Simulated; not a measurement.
Computed with DFT PBE, scalar-relativistic, plane waves, PAW. Settings: cutoff 420 eV, Γ-centred meshes spaced at most about 0.3 Å⁻¹, and about 0.25 Å⁻¹ or finer for metals (2π included), Gaussian smearing. No spin polarisation in the final relaxations.

Temperature and zero-point effects are left out. All come from trial cells, and lower structures may exist.

Question: These unrelaxed guesses for Mg3ZnTe are each relaxed within their symmetry. Order them by the energy at which they end, lowest first.
A.

```
Mg Zn Te
1.0
     4.41580    0.00000    0.00000
     0.00000    4.41580    0.00000
     0.00000    0.00000    4.41580
Mg Zn Te
3 1 1
Cartesian
  2.2079 0.0000 0.0000
  0.0000 2.2079 0.0000
  0.0000 0.0000 2.2079
  0.0000 0.0000 0.0000
  2.2079 2.2079 2.2079
```

B.

```
Mg Zn Te
1.0
     4.56198    0.00000    0.00000
     0.00000    4.56198    0.00000
     0.00000    0.00000    4.56198
Mg Zn Te
3 1 1
Direct
  0.00000 0.50000 0.50000
  0.50000 0.00000 0.50000
  0.50000 0.50000 0.00000
  0.00000 0.00000 0.00000
  0.50000 0.50000 0.50000
```

C.

```
Mg Zn Te
1.0
     4.61838    0.00000    0.00000
    -2.30919    3.99963    0.00000
     0.00000    0.00000    5.77982
Mg Zn Te
3 1 1
Direct
  0.50000 0.00000 0.00000
  0.00000 0.50000 0.00000
  0.50000 0.50000 0.00000
  0.00000 0.00000 0.50000
  0.00000 0.00000 0.00000
```

D.

```
Mg Zn Te
1.0
     4.59351    0.00000    0.00000
     0.00000    4.59351    0.00000
     0.00000    0.00000    5.57273
Mg Zn Te
3 1 1
Direct
  0.00000 0.50000 0.00000
  0.50000 0.00000 0.00000
  0.00000 0.00000 0.00000
  0.00000 0.00000 0.50000
  0.50000 0.50000 0.00000
```

Answer: A (ends in Pm-3m, antiperovskite type, 0 meV/atom), D (ends in P4/mmm, 267 meV/atom), C (ends in P6/mmm, 280 meV/atom), B (ends in Pm-3m, antiperovskite type, 0.41 eV/atom).

The k mesh leaves some 4 meV/atom of noise in the energy of each metallic cell. These runs have no spin–orbit coupling, which can matter for Te. Cells relaxed within their symmetry can be saddle points. Some candidate types were left out of the draw beforehand, so a known form may be missing.

Timing: 4 of the runs behind this (PBE cell relaxation; inputs of 5 atoms) took 29 to 54 s of wall time each, on one thread of Arm Neoverse V2. Launch command: `dft run input.yaml --threads 1 --pin off --max-ram 2560MiB --backend cpu --events-out ev --progress --plain --runs-dir out`. The hosts were shared with other jobs. The program was a development build.
